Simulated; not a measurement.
The calculation used DFT PBE, scalar-relativistic, plane waves, PAW. All cells share a 420 eV cutoff and Γ-centred k meshes spaced about 0.3 Å⁻¹ or finer (0.25 for metals, 2π included). No spin polarisation.

All energies are static (0 K, no zero-point motion).

Compare these two cells of Be4TeSe3, each relaxed at this level.

A.

```
CELL_PARAMETERS angstrom
3.75442 0.00000 0.00000
0.00000 3.75442 0.00000
0.00000 0.00000 10.58234
ATOMIC_POSITIONS crystal
Be 0.50000 0.00000 0.38018
Be 0.00000 0.50000 0.61982
Be 0.00000 0.50000 0.14081
Be 0.50000 0.00000 0.85920
Te 0.00000 0.00000 0.00000
Se 0.50000 0.50000 0.26014
Se 0.00000 0.00000 0.50000
Se 0.50000 0.50000 0.73986
```

B.

```
CELL_PARAMETERS angstrom
5.30431 0.00000 0.00000
0.00000 5.30431 0.00000
0.00000 0.00000 5.30431
ATOMIC_POSITIONS crystal
Be 0.74021 0.25979 0.74021
Be 0.25979 0.74021 0.74021
Be 0.74021 0.74021 0.25979
Be 0.25979 0.25979 0.25979
Te 0.00000 0.00000 0.00000
Se 0.50000 0.00000 0.50000
Se 0.00000 0.50000 0.50000
Se 0.50000 0.50000 0.00000
```

Task: Which arrangement of the elements on these sites is preferred, and by what margin?

Result: A is lower, by 3 meV/atom. The two share one framework of sites and differ in which element sits where. A has Te and Se ordered on zinc blende sites, space group P-4m2 (No. 115), 18.6 Å³/atom and a gap of 2.16 eV on its mesh; B has Te and Se ordered on zinc blende sites, space group P-43m (No. 215), 18.7 Å³/atom and a gap of 2.07 eV. Counting Se or Te atoms around Be (for each partner element, those within 1.25 times its shortest distance or 1.15 times the sum of covalent radii, where it is the nearest in units of that sum or under 1.3), A and B both have Be 4. In A, around Be on its first site lie 4 Se at 2.27 Å; Te is surrounded by 4 Be at 2.40 Å; Se on a site of symmetry 2mm has 4 Be at 2.26–2.27 Å; 2 more sites not described. In B, Be is surrounded by 3 Se at 2.27 Å and 1 Te at 2.39 Å; Te is surrounded by 4 Be at 2.39 Å; Se has 4 Be at 2.27 Å. Both come from trial cells of a structure search.

These runs have no spin–orbit coupling, which can matter for Te. Kohn–Sham gaps at this level usually fall short of measured ones. The missing spin–orbit coupling can work the other way here. With atoms moved at random, A came back. B had no clear such test and can be a saddle point.

Of two of the runs behind this (PBE cell relaxation; inputs of 8 atoms), the shorter needed 35 s of wall time and the longer 2.2 min, on one thread of Intel Xeon Platinum 8488C (Sapphire Rapids). Launch command: `dft run input.yaml --threads 1 --pin off --max-ram 2560MiB --backend cpu --events-out ev --progress --plain --runs-dir out`. The hosts were shared, and the program was a development build.
